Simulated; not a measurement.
Level of theory: DFT PBE, scalar-relativistic, plane waves, PAW. All cells share a 420 eV cutoff and Γ-centred k meshes spaced at most about 0.3 Å⁻¹ (about 0.25 or finer for metals, 2π included). No spin polarisation.

Each guess is relaxed in cell and atoms at zero pressure, on a coarse mesh first where it starts far from rest and then on a converged one. The steps can't lower the symmetry of the start, but it can rise. Energies are static (0 K, no zero-point motion).

Two unrelaxed guesses for PbAuCl3:

A.

```xyz
5
Lattice="5.1834 0.0000 0.0000 0.0000 5.1834 0.0000 0.0000 0.0000 5.1834" Properties=species:S:1:pos:R:3 pbc="T T T"
Pb    2.5917    2.5917    2.5917
Au    0.0000    0.0000    0.0000
Cl    2.5917    0.0000    0.0000
Cl    0.0000    2.5917    0.0000
Cl    0.0000    0.0000    2.5917
```

B.

```xyz
5
Lattice="4.3324 0.0000 0.0000 -2.1662 3.7519 0.0000 0.0000 0.0000 8.7823" Properties=species:S:1:pos:R:3 pbc="T T T"
Pb    0.0000    0.0000    4.3911
Au    0.0000    0.0000    0.0000
Cl    2.1662    0.0000    4.3911
Cl   -1.0831    1.8760    4.3911
Cl    1.0831    1.8760    4.3911
```

Question: Which guess leads to the lower structure, and by how much?

Answer: A ends lower, by 0.33 eV/atom. A: Pm-3m at 27.9 Å³/atom → Pm-3m (cubic perovskite type) at 27.1 Å³/atom; B: P6/mmm at 28.6 Å³/atom → P6/mmm at 34.5 Å³/atom. Counting Cl atoms around Au and Pb (those within 1.25 times the shortest such distance or 1.15 times the sum of covalent radii; the shortest distance is added where it is long for a bond), the end of A has Pb 12 from 3.6 Å, Au 6 and the end of B has Pb 6 from 3.0 Å, Au 12 from 4.1 Å. End of A. Conventional cell: a = 5.138 Å. Around Pb lie 12 Cl at 3.63 Å (long contacts); Au is surrounded by 6 Cl at 2.57 Å; around Cl lie 2 Au at 2.57 Å, 4 Pb at 3.63 Å and 8 Cl at 3.63 Å. End of B. Conventional cell: a = 6.049 Å, c = 5.437 Å. Pb has 2 Au at 2.72 Å and 6 Cl at 3.02 Å; around Au lie 2 Pb at 2.72 Å; Cl has 2 Pb at 3.02 Å and 4 Cl at 3.02 Å.

Ends held by symmetry can be saddle points. Spin–orbit coupling, which can matter for Au and Pb, is left out.
